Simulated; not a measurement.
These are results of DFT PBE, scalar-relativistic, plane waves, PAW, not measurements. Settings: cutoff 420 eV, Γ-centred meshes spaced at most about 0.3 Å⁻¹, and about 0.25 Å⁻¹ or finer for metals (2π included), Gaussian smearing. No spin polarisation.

All energies are static (0 K, no zero-point motion).

Question: Which of these relaxed structures of InGaSeS₄ is the lowest in energy?
A.

```
In Ga Se S
1.0
     4.62478    0.00000    0.00000
     0.00000    6.04676    0.00000
     0.00000    0.00000    6.28039
In Ga Se S
1 1 1 4
Direct
  0.00000 0.00000 0.00000
  0.50000 0.50000 0.00000
  0.50000 0.00000 0.50000
  0.74360 0.27386 0.76215
  0.25640 0.72614 0.76215
  0.74360 0.72614 0.23785
  0.25640 0.27386 0.23785
```

B.

```
In Ga Se S
1.0
     3.88607    0.00000    0.00000
     0.00115    6.70995    0.00000
     0.53262    0.37856   15.53067
In Ga Se S
2 2 2 8
Cartesian
  2.3694 1.3999 13.9813
  4.3124 4.7504 13.9649
  0.4237 0.2659 10.1200
  2.3682 3.6147 10.1157
  2.3671 1.3792 9.0016
  0.4250 4.7365 9.0077
  4.0118 6.1387 5.2937
  2.0688 4.1814 5.2182
  0.1281 6.1927 3.3964
  2.0677 4.2792 3.3229
  0.4265 6.9878 12.3479
  2.3690 3.6296 12.3427
  4.3123 2.5169 15.2124
  2.3692 5.8651 15.2080
```

Answer: B. The other, A, lies 208 meV/atom higher. Forms: B P1; A P222. Counting S or Se atoms around Ga and In (for each partner element, those within 1.25 times its shortest distance or 1.15 times the sum of covalent radii, where it is the nearest in units of that sum or under 1.3): B has In 6, Ga 4; A has In 4, Ga 4. B holds S–S pairs (shortest 1.90 Å); in A the shortest S–S distance is 3.54 Å. Origin: A, invented; B, invented, then shaken at random and relaxed again.

Weakly bound directions are ill-defined at this level, which has no dispersion term (P1), and this can change margins and order among such cells. Cells relaxed within their symmetry can be saddle points. Some structure types and database cells were kept out of the candidates from the start, so a known form may be missing.
